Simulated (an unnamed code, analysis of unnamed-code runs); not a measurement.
# V_K centre (self-trapped hole) in LiF: local vibrational mode against experiment

How near does this set-up come to the measured local vibrational mode? Subject: V_K centre (self-trapped hole) in LiF. Set-up: HSE06, 64-site cell, PBE lattice, 420 eV, k: the zone centre alone, relaxed with the hybrid. The model is a cell of 64 host atoms. The frequencies come from force constants among the defect atom and its neighbours, with the masses of the isotopes named. Exact exchange opens the gap, stiffens bonds and lessens the self-interaction error, at many times the cost.

Measured beforehand: Stretch of the F2- molecule: 437 cm⁻¹, by Raman (inelastic light scattering) (quoted in “Dependence of polaron migration barriers on the fraction of Fock exchange in hybrid functionals: A systematic study of Vk centers in alkali halides”, 2023, A. S. Tygesen, J. H. Chang, J. M. García-Lastra, quoting earlier work (1978)). The runs below try to reproduce this.

Calculated with the unnamed code; plane-wave PAW DFT, HSE06; relaxation of all atoms of a defect supercell.

In doubt: the hybrid run may have settled on a false gap or state (step 2), so the values of those runs are not to be relied on.

## Step 1: Starting point

The cell holds 64 atoms: 32 Li and 32 F. Its edges and angles: a = 8.134 Å, b = 8.134 Å, c = 8.134 Å, α = 90.0°, β = 90.0°, γ = 90.0°. It derives from LiF (space group Fm-3m). Nearest the centre at fractional (0.250, 0.375, 0.375): F8 at 0.99 Å, F31 at 0.99 Å, Li19 at 1.44 Å, Li12 at 1.44 Å, F21 at 2.49 Å, Li25 at 2.49 Å, F14 at 2.49 Å, Li2 at 2.49 Å. The cell carries charge +1.

The host's primitive cell comes from a first run (plane-wave PAW DFT, PBE; relaxation of the host's cell and atoms): vectors of 2.876, 2.876 and 2.876 Å. That is 8.41 Å³ an atom, 2.9 % over the diffraction cell's volume. The supercell is built on it.

## Step 2: Relaxation, charge +1

Every later number rests on the structure around the defect, so the atoms are relaxed at the host's lattice first.

relax/input.yaml

```yaml
relax:
  f_tol: 0.01
  max_steps: 80
  random_displacement: { amplitude: 0.02, seed: 687 }
crystal:
  lattice:
    - [8.13425753, 0.0, 0.0]
    - [0.0, 8.13425753, 0.0]
    - [0.0, 0.0, 8.13425753]
  atoms:
    - { symbol: Li, position: [0.0, 0.0, 0.0] }
    - { symbol: Li, position: [0.0, 0.25, 0.25] }
    - { symbol: Li, position: [0.25, 0.0, 0.25] }
    - { symbol: Li, position: [0.25, 0.25, 0.0] }
    - { symbol: F, position: [0.0, 0.0, 0.25] }
    - { symbol: F, position: [0.0, 0.25, 0.0] }
    - { symbol: F, position: [0.25, 0.0, 0.0] }
    - { symbol: F, position: [0.25, 0.289044744, 0.289044744] }
    - { symbol: Li, position: [0.0, 0.0, 0.5] }
    - { symbol: Li, position: [0.0, 0.25, 0.75] }
    - { symbol: Li, position: [0.25, 0.0, 0.75] }
    - { symbol: Li, position: [0.25, 0.25, 0.5] }
    - { symbol: F, position: [0.0, 0.0, 0.75] }
    - { symbol: F, position: [0.0, 0.25, 0.5] }
    - { symbol: F, position: [0.25, 0.0, 0.5] }
    - { symbol: F, position: [0.25, 0.25, 0.75] }
    - { symbol: Li, position: [0.0, 0.5, 0.0] }
    - { symbol: Li, position: [0.0, 0.75, 0.25] }
    - { symbol: Li, position: [0.25, 0.5, 0.25] }
    - { symbol: Li, position: [0.25, 0.75, 0.0] }
    - { symbol: F, position: [0.0, 0.5, 0.25] }
    - { symbol: F, position: [0.0, 0.75, 0.0] }
    - { symbol: F, position: [0.25, 0.5, 0.0] }
    - { symbol: F, position: [0.25, 0.75, 0.25] }
    - { symbol: Li, position: [0.0, 0.5, 0.5] }
    - { symbol: Li, position: [0.0, 0.75, 0.75] }
    - { symbol: Li, position: [0.25, 0.5, 0.75] }
    - { symbol: Li, position: [0.25, 0.75, 0.5] }
    - { symbol: F, position: [0.0, 0.5, 0.75] }
    - { symbol: F, position: [0.0, 0.75, 0.5] }
    - { symbol: F, position: [0.25, 0.460955256, 0.460955256] }
    - { symbol: F, position: [0.25, 0.75, 0.75] }
    - { symbol: Li, position: [0.5, 0.0, 0.0] }
    - { symbol: Li, position: [0.5, 0.25, 0.25] }
    - { symbol: Li, position: [0.75, 0.0, 0.25] }
    - { symbol: Li, position: [0.75, 0.25, 0.0] }
    - { symbol: F, position: [0.5, 0.0, 0.25] }
    - { symbol: F, position: [0.5, 0.25, 0.0] }
    - { symbol: F, position: [0.75, 0.0, 0.0] }
    - { symbol: F, position: [0.75, 0.25, 0.25] }
    - { symbol: Li, position: [0.5, 0.0, 0.5] }
    - { symbol: Li, position: [0.5, 0.25, 0.75] }
    - { symbol: Li, position: [0.75, 0.0, 0.75] }
    - { symbol: Li, position: [0.75, 0.25, 0.5] }
    - { symbol: F, position: [0.5, 0.0, 0.75] }
    - { symbol: F, position: [0.5, 0.25, 0.5] }
    - { symbol: F, position: [0.75, 0.0, 0.5] }
    - { symbol: F, position: [0.75, 0.25, 0.75] }
    - { symbol: Li, position: [0.5, 0.5, 0.0] }
    - { symbol: Li, position: [0.5, 0.75, 0.25] }
    - { symbol: Li, position: [0.75, 0.5, 0.25] }
    - { symbol: Li, position: [0.75, 0.75, 0.0] }
    - { symbol: F, position: [0.5, 0.5, 0.25] }
    - { symbol: F, position: [0.5, 0.75, 0.0] }
    - { symbol: F, position: [0.75, 0.5, 0.0] }
    - { symbol: F, position: [0.75, 0.75, 0.25] }
    - { symbol: Li, position: [0.5, 0.5, 0.5] }
    - { symbol: Li, position: [0.5, 0.75, 0.75] }
    - { symbol: Li, position: [0.75, 0.5, 0.75] }
    - { symbol: Li, position: [0.75, 0.75, 0.5] }
    - { symbol: F, position: [0.5, 0.5, 0.75] }
    - { symbol: F, position: [0.5, 0.75, 0.5] }
    - { symbol: F, position: [0.75, 0.5, 0.5] }
    - { symbol: F, position: [0.75, 0.75, 0.75] }
total_charge: 1
basis:
  ecutwfc: 420
  xc_grid: 2
hamiltonian:
  xc: hse06
kpoints:
  mp_grid: { grid: [1, 1, 1] }
magnetization:
  spin_polarized: true
  initial_magnetization: 1
  spin_locking: { lock_magnetization: hard }
scf:
  occupations: { method: fermi_dirac, width: 0.01 }
  max_iter: 120
output:
  forces: true
checkpoint:
  write: "../relax.run"
  compress: false
  write_wavefunctions: true
  write_every: 100000
```

Run with:

```
dft run input.yaml --threads 4 --pin off --max-ram 7536MiB --backend cpu --events-out ev --progress --plain --runs-dir out
```

Numbers of over 12 decimals in the logs are rounded to 6 here.

What it wrote:

```text
[... repeated set-up lines and file paths are left out, and long positions are rounded to six places ...]
exact exchange: scf.exx.singularity resolves to wigner_seitz, which cuts the screened interaction at the faces of the exchange supercell's Wigner-Seitz cell, so that each pair interacts once, at the shortest of its separations (the periodic images that this [...]
Engine: dft, aarch64-unknown-linux-gnu
Pseudopotentials: kind: paw
Pseudopotential: Li, paw, valence charge 3, recommended cutoff 420 eV (normal), Li.paw
Pseudopotential: F, paw, valence charge 7, recommended cutoff 420 eV (normal), F.paw
Functional definition: HSE06
  parameter a = 0.25
  parameter omega = 0.11/bohr
  exchange = pbe_x - a*pbe_x_sr(omega) + a*exact_x_sr(omega)
  correlation = pbe_c
Crystal: 64 atoms, lattice volume = 538.212 Å³
Basis set: ecut = 420 eV, 10443 PW (Γ), exchange–correlation on 120×120×120 points (8 copies of the dense FFT grid, shifted against one another)
Bands: 224, of which v1, the nominal top of the filled ones, is band 160 counted from 1 (159 counted from 0)
Symmetry: 1 space group operations
k-points: 1
Non-local potential: Li, projectors of the file, l = 0: 3, l = 1: 2, l = 2: 1
Non-local potential: F, projectors of the file, l = 0: 2, l = 1: 2, l = 2: 1
PAW form: soft (Blöchl's): semilocal exchange-correlation on the pseudo side does not see the compensation charge
PAW frozen core: F, regenerated for the run's functional, and the local potential with it (the file was generated under x = pbe(κ = 0.804, μ = 0.219515), c = pbe(β = 0.066725))
PAW one-centre angular grid: Li, 110 points (default); XC on 96 Gauss nodes
PAW one-centre angular grid: F, 110 points (default); XC on 64 Gauss nodes
Initial density: superposition of atomic densities (chi_scale 0.1, normalization cell, long waves kept (reshape's long-wave potential 0.11 eV rms))
Starting moments: Σ|m| = 1 μB on 64 of 64 sites
Initial wavefunctions: pseudopotential atomic-orbital guess
Functional: x = pbe(κ = 0.804, μ = 0.219515), c = pbe(β = 0.066725), warm-up for x = pbe(κ = 0.804, μ = 0.219515) + 0.25 (exact − pbe) at short range (hse, ω = 0.207870 Å⁻¹), c = pbe(β = 0.066725); [...]
iter 1 solved again at ethr=4.02e-3 eV; its pass at ethr=1.00e-1 eV (dr2=1.28e1 eV) is discarded
SCF iter   1: F=—  HF=-32516.616393 eV  |F-HF|=—  |Δ(HF+E_count)|=         —  Δρ=4.00e-2 (↑2.70e-2 ↓4.00e-2)  dr2=1.29e1  dr2_m=1.01e0  M=1.000 μB ∫|m|=1.045 μB  β_m=0.30  ethr=4.02e-3  ⟨swp⟩=14.0  Hψ=2390  notcnv=0
preconditioner: auto → none  [insulator: Δε(μ)=0.938 eV  Ē_g=19.099 eV  σ=0.010 eV  W_gap=1.00  n_scr=146 (ndim 8)  ℏωp=25.6 eV  f_vac=0.000  D(μ)=0.00/eV (n_scr^D=0)]
SCF iter   2: F=—  HF=-32516.795407 eV  |F-HF|=—  |Δ(HF+E_count)|=   1.79e-1  Δρ=2.77e-2 (↑2.08e-2 ↓2.77e-2)  dr2=8.12e0  dr2_m=1.70e-1  M=1.000 μB ∫|m|=1.046 μB  β_m=0.33  ethr=4.02e-3  ⟨swp⟩=5.0  Hψ=1024  notcnv=0
spin=Collinear: Kerker preconditioning applied to the charge; magnetization (m = ρ↑ − ρ↓) channel mixes plain (no charge-response kernel on spin).
SCF iter   3: F=—  HF=-32516.373671 eV  |F-HF|=—  |Δ(HF+E_count)|=   4.22e-1  Δρ=1.73e-2 (↑1.46e-2 ↓1.73e-2)  dr2=3.72e0  dr2_m=3.84e-2  M=1.000 μB ∫|m|=1.030 μB  β_m=0.62  ethr=2.55e-3  ⟨swp⟩=3.5  Hψ=907  notcnv=0
SCF iter   4: F=—  HF=-32517.017249 eV  |F-HF|=—  |Δ(HF+E_count)|=   6.44e-1  Δρ=2.96e-2 (↑5.75e-3 ↓2.96e-2)  dr2=4.02e0  dr2_m=9.81e-1  M=1.000 μB ∫|m|=1.156 μB  β_m=0.59  ethr=1.17e-3  ⟨swp⟩=5.0  Hψ=1081  notcnv=0
SCF iter   5: F=—  HF=-32516.584055 eV  |F-HF|=—  |Δ(HF+E_count)|=   4.33e-1  Δρ=5.68e-3 (↑2.17e-3 ↓5.68e-3)  dr2=6.83e-1  dr2_m=3.12e-2  M=1.000 μB ∫|m|=1.077 μB  β_m=0.64  ethr=1.17e-3  ⟨swp⟩=4.0  Hψ=922  notcnv=0
SCF iter   6: F=—  HF=-32516.639605 eV  |F-HF|=—  |Δ(HF+E_count)|=   5.56e-2  Δρ=1.73e-2 (↑2.03e-3 ↓1.73e-2)  dr2=1.24e0  dr2_m=4.03e-1  M=1.000 μB ∫|m|=1.119 μB  β_m=0.82  ethr=2.14e-4  ⟨swp⟩=7.5  Hψ=967  notcnv=0  recentre
SCF iter   7: F=—  HF=-32516.617191 eV  |F-HF|=—  |Δ(HF+E_count)|=   2.24e-2  Δρ=8.98e-3 (↑1.06e-3 ↓8.98e-3)  dr2=6.97e-1  dr2_m=9.56e-2  M=1.000 μB ∫|m|=1.075 μB  β_m=0.64  ethr=2.14e-4  ⟨swp⟩=3.0  Hψ=915  notcnv=0
SCF iter   8: F=—  HF=-32516.607439 eV  |F-HF|=—  |Δ(HF+E_count)|=   9.75e-3  Δρ=7.99e-3 (↑6.97e-4 ↓7.99e-3)  dr2=3.40e-1  dr2_m=8.20e-2  M=1.000 μB ∫|m|=1.086 μB  β_m=0.82  ethr=2.14e-4  ⟨swp⟩=2.5  Hψ=897  notcnv=0
SCF iter   9: F=—  HF=-32516.598676 eV  |F-HF|=—  |Δ(HF+E_count)|=   8.76e-3  Δρ=2.42e-3 (↑4.48e-4 ↓2.42e-3)  dr2=4.87e-2  dr2_m=6.64e-3  M=1.000 μB ∫|m|=1.067 μB  β_m=0.77  ethr=1.07e-4  ⟨swp⟩=7.0  Hψ=914  notcnv=0
SCF iter  10: F=—  HF=-32516.597835 eV  |F-HF|=—  |Δ(HF+E_count)|=   8.41e-4  Δρ=3.41e-3 (↑3.11e-4 ↓3.41e-3)  dr2=8.23e-2  dr2_m=1.42e-2  M=1.000 μB ∫|m|=1.067 μB  β_m=0.70  ethr=1.53e-5  ⟨swp⟩=8.5  Hψ=985  notcnv=0
iter 11 solved again at ethr=8.70e-7 eV; its pass at ethr=1.53e-5 eV (dr2=2.77e-3 eV) is discarded
SCF iter  11: F=—  HF=-32516.595390 eV  |F-HF|=—  |Δ(HF+E_count)|=   2.45e-3  Δρ=4.13e-4 (↑1.72e-4 ↓4.13e-4)  dr2=2.75e-3  dr2_m=1.77e-4  M=1.000 μB ∫|m|=1.068 μB  β_m=0.69  ethr=8.70e-7  ⟨swp⟩=4.5  Hψ=1819  notcnv=0
[...]
SCF iter   6: F=-32513.741660 eV  HF=-32513.741660 eV  |F-HF|=8.90e-9  |Δ(HF+E_count)|=   1.03e-8  Δρ=1.29e-6 (↑2.74e-7 ↓1.29e-6)  dr2=1.13e-8  dr2_m=2.25e-9  M=1.000 μB ∫|m|=1.120 μB  ethr=1.66e-11  ⟨swp⟩=4.5  Hψ=794  notcnv=0  defer=2
SCF 7 converged in 6 iterations: F = -32513.741660 eV  dr2 = 1.13e-8
  Residual-converged pass: ⟨swp⟩=2.0  Hψ=732  notcnv=0  max |occ|·‖R‖ = 1.5e-6 eV (tolerance 2.9e-6 eV)  dr2=1.12e-8  dr2_m=2.25e-9  dr2_onsite=6.81e-10  max |Δocc| = 1.8e-20
hybrid outer 6: dexx = +1.586e-6 eV, tail = 3.41e-8 eV, Δε = 5.10e-3 eV (about 7.89e-4 eV left of the loop's levels), ΔF = 4.22e-3 eV/Å (tail 8.81e-4)
this state was not tested for a lower state beside it, because the functional holds exact exchange (a hybrid, or Hartree-Fock), whose exchange loop this test does not read (fock_operator); [...]
relax step   1: F+E_penalty+E_count = -32513.74165984 eV  Δ(F+E_penalty+E_count) = +0.000e0 eV  max|allowed force component| = 1.671e0 eV/Å  Δτ_max = 0.0000 Å  (90 SCF iters, accepted)
[...]
relax step   2: F+E_penalty+E_count = -32514.50587046 eV  Δ(F+E_penalty+E_count) = -7.642e-1 eV  max|allowed force component| = 1.226e0 eV/Å  Δτ_max = 0.0896 Å  (11 SCF iters, dr2 threshold 1.00e-4 eV, accepted)
relax step   3: F+E_penalty+E_count = -32514.94436031 eV  Δ(F+E_penalty+E_count) = -4.385e-1 eV  max|allowed force component| = 3.896e-1 eV/Å  Δτ_max = 0.2000 Å  (11 SCF iters, dr2 threshold 9.39e-5 eV, accepted)
relax step   4: F+E_penalty+E_count = -32515.03535906 eV  Δ(F+E_penalty+E_count) = -9.100e-2 eV  max|allowed force component| = 8.280e-2 eV/Å  Δτ_max = 0.0344 Å  (12 SCF iters, dr2 threshold 1.53e-5 eV, accepted)
relax step   5: F+E_penalty+E_count = -32515.04244700 eV  Δ(F+E_penalty+E_count) = -7.088e-3 eV  max|allowed force component| = 2.755e-2 eV/Å  Δτ_max = 0.0129 Å  (11 SCF iters, dr2 threshold 4.28e-7 eV, accepted)
[...]
relax step   6: F+E_penalty+E_count = -32515.04416778 eV  Δ(F+E_penalty+E_count) = -1.721e-3 eV  max|allowed force component| = 8.831e-3 eV/Å  Δτ_max = 0.0068 Å  (13 SCF iters, accepted)
hybrid SCF converged: 3 outer / 13 inner (+0 warm-up), last move |dexx| = 2.18e-10 eV, tail = 3.27e-9 eV
Magnetization: 1.0000 μB (160.0000 up, 159.0000 down)
Absolute magnetization: 1.1209 μB (∫|ρ↑−ρ↓|, with the PAW one-centre terms)
Spin contamination: 0.0058 ħ² per cell (⟨S²⟩ above its minimum at these occupations)
Per-site moments (μB) at R_I (Å): [(-1.3971455400922864e-5, 0.836766), (-0.000275863, 0.788937), (-4.906848285311417e-5, 0.774391), [... 61 left out ...]
Free energy (F): -32515.044168 eV
Harris-Foulkes:  -32515.044168 eV  (|F-HF|=3.78e-10)
Internal energy: -32515.044168 eV  (E = F + TS)
E sigma→0 (E₀):  -32515.044168 eV
Fermi energy:    0.331114 (↑ 4.574913, ↓ 0.328192) eV
--- Per-component energies (eV) ---
  E_band       = -4633.514665
  E_kinetic    = 7415.606356
  E_local      = -20932.875313  (includes V_loc(G=0)·N_el)
  E_nonlocal   = 1245.501766
  E_hartree    = 7382.708130
  E_xc         = -2349.640648
  E_vxc        = -2987.814407  (∫ρ·V_xc dr)
  E_exx        = -1224.637333  (= α·E_x^exact, valence–valence)
  E_paw        = -6455.998923  (= ΣΔE_a)
  E_vpaw       = -1690.144160  (= ΣTr[D̂ρ^β])
  E_aug_tail   = 0.069411  (compensation charges beyond the density's cutoff)
  E_ewald      = -17594.811282
  E_core_change = -0.966332  (= ΣΔE_core)
  E_smearing   = -0.000000  (= −TS)
  E_closure    = 0.000001  (closes the sum)
  E_deformation_potential = 15.115856  (in the stress; not in F)
  Σ components = -32515.044168   (vs F -32515.044168, Δ=-3.64e-12)
--- Forces (eV/Å), atoms counted from 1 ---
  atom   1  Li    -0.00507641    -0.00626686    -0.00475418
  atom   2  Li     0.00355122     0.00156334    -0.00128843
  [... 5 atoms left out ...]
  atom   8  F     -0.00346676     0.00688786     0.00884053
  [... 3 atoms left out ...]
  atom  12  Li     0.00545142     0.00460138    -0.00481920
  [... 1 atom left out ...]
  atom  14  F      0.00128268     0.00405109     0.00048576
  [... 4 atoms left out ...]
  atom  19  Li     0.00039359    -0.00542906     0.00420704
  [... 1 atom left out ...]
  atom  21  F      0.00201178     0.00062809     0.00226670
  [... 3 atoms left out ...]
  atom  25  Li     0.00135676    -0.00222715    -0.00003857
  [... 5 atoms left out ...]
  atom  31  F     -0.00050051    -0.00621139    -0.00607640
  [... 21 atoms left out ...]
  atom  53  F     -0.00120117    -0.00236520     0.00362929
  [... 3 atoms left out ...]
  atom  57  Li    -0.00231008    -0.00282845    -0.00438322
  [... 7 atoms left out ...]
  max |Σ_I F_I| component: 5.84e-4 eV/Å
--- Band table (eV) ---
  k-point 0 ↑: bands = ["-44.0247", "-44.0183", "-44.0058", "-44.0024", [... 195 left out ...] "16.8822", "16.9027", "16.9442", "16.9460"]
  k-point 0 ↓: bands = ["-44.0251", "-44.0187", "-44.0062", "-44.0029", [... 195 left out ...] "16.9085", "16.9231", "16.9523", "16.9773"]
  guard bands above this table: 21 of the run's 224 bands. The solve was not asked for them (output.publish_guard_bands: true or output.eigenvalues: true publishes all)
--- Relaxed structure (6 steps of the walk, 6 accepted, 0 SCFs on fresh bases) ---
  F+E_penalty+E_count = -32515.04416778 eV   max|allowed force component| = 8.831e-3 eV/Å
  atoms:
    - { symbol: Li, position: [-0.000997, 0.001713, 0.001814] }
    - { symbol: Li, position: [-0.015246, 0.253318, 0.253669] }
    [... 5 atoms left out ...]
    - { symbol: F, position: [0.250005, 0.288586, 0.288706] }
    [... 3 atoms left out ...]
    - { symbol: Li, position: [0.248620, 0.227536, 0.522752] }
    [... 1 atom left out ...]
    - { symbol: F, position: [-0.006261, 0.246869, 0.503264] }
    [... 4 atoms left out ...]
    - { symbol: Li, position: [0.249635, 0.522628, 0.227756] }
    [... 1 atom left out ...]
    - { symbol: F, position: [-0.006389, 0.503010, 0.247168] }
    [... 3 atoms left out ...]
    - { symbol: Li, position: [-0.015107, 0.496888, 0.496799] }
    [... 5 atoms left out ...]
    - { symbol: F, position: [0.249840, 0.461353, 0.461567] }
    [... 21 atoms left out ...]
    - { symbol: F, position: [0.505890, 0.503238, 0.247080] }
    [... 3 atoms left out ...]
    - { symbol: Li, position: [0.514540, 0.496782, 0.497146] }
    [... 7 atoms left out ...]
```

Wall time 11 min (4 threads of Arm Neoverse V1, shared host); peak memory 1.7 GiB.

[end of part 1 of 2]

[Logs are printed without paths, hosts, clocks, repeated set-up lines and the standing remarks that a program may print on its own settings, such as how far it seeks lower states.]

[Hosts, paths, dates, database ids (printed as entryN), source tags and the programs' standing remarks are cut or masked in the printed files.]

[For some hosts the program warned that the k-mesh of the response run may be too coarse for force constants and the static dielectric constant; such warnings are not shown here.]
